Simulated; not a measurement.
A crystal relaxed with r2SCAN in a PAW code has space group P3m1 (No. 156) and a = 3.499 Å, c = 8.579 Å.

```json
{"atom": "As", "site": "1a", "x": "0.0000", "y": "0.0000", "z": "0.0049"}
{"atom": "As", "site": "1b", "x": "0.3333", "y": "0.6667", "z": "0.3250"}
{"atom": "Xx", "site": "1c", "x": "0.6667", "y": "0.3333", "z": "0.6686"}
{"atom": "B", "site": "1b", "x": "0.3333", "y": "0.6667", "z": "0.0832"}
{"atom": "B", "site": "1c", "x": "0.6667", "y": "0.3333", "z": "0.4028"}
{"atom": "B", "site": "1a", "x": "0.0000", "y": "0.0000", "z": "0.7656"}
```

The r2SCAN gap is indirect, 0.86 eV (Γ to k = (0, 0.398, 0.208)), below the direct gap of 1.74 eV at Γ. HSE06 gives an indirect gap of 1.29 eV, from Γ to k = (0, 0.398, 0.208); the least direct gap is 2.30 eV at Γ. PBE0 gives an indirect gap of 1.95 eV, from Γ to k = (0, 0.398, 0.208); the least direct gap is 2.97 eV at Γ. Meshes: r2SCAN 12×12×4, HSE06 6×6×2, PBE0 6×6×2. r2SCAN's ε∞ is 10.0 along x and y, 9.9 along z.

Problem. Which element is Xx?
A. Nb
B. P
C. Sb
D. N

Solution. C. Xx is Sb: an ordered 6-atom cell of B3SbAs2 on the zincblende lattice (P3m1). As is surrounded by 4 B at 2.05–2.13 Å; As is surrounded by 4 B at 2.07–2.13 Å; Sb is surrounded by 4 B at 2.18–2.28 Å; B is surrounded by 4 As at 2.07–2.13 Å; B is surrounded by 3 As at 2.13 Å and 1 Sb at 2.28 Å; B is surrounded by 1 As at 2.05 Å and 3 Sb at 2.18 Å.

Spin-unpolarised throughout. Whether this structure exists isn't addressed.

No spin-orbit coupling is included; it can move band edges with weight on the heavy atoms by tenths of an eV.

Where an edge lies off the special points, it is a point of the mesh or the k point where a search put PBE's edge or least direct gap, reused for the other functionals, whose own edges may lie a little apart.

Coordinates of k points refer to the reciprocal vectors of the primitive cell of the runs.

The meshes of the hybrids are coarse, so their gaps aren't converged to the digits shown.

Time and hardware: 7 timed runs behind this (inputs of 6 atoms) took 8.5 s to 3.7 min of wall time each (median 47 s), on 4 threads of Arm Neoverse V1. For example: PBE band structure, 8.5 s; r2SCAN single point, 14 s; PBE relaxation, 35 s; r2SCAN relaxation, 47 s; PBE0 single point, 66 s; HSE06 single point, 67 s. Launch command: `dft run input.yaml --threads 4 --pin off --max-ram 6451MiB --backend cpu --events-out ev --progress --plain --runs-dir out`. The times give a sense of scale, and aren't a controlled comparison. The hosts were shared with other jobs. The program was a development build.
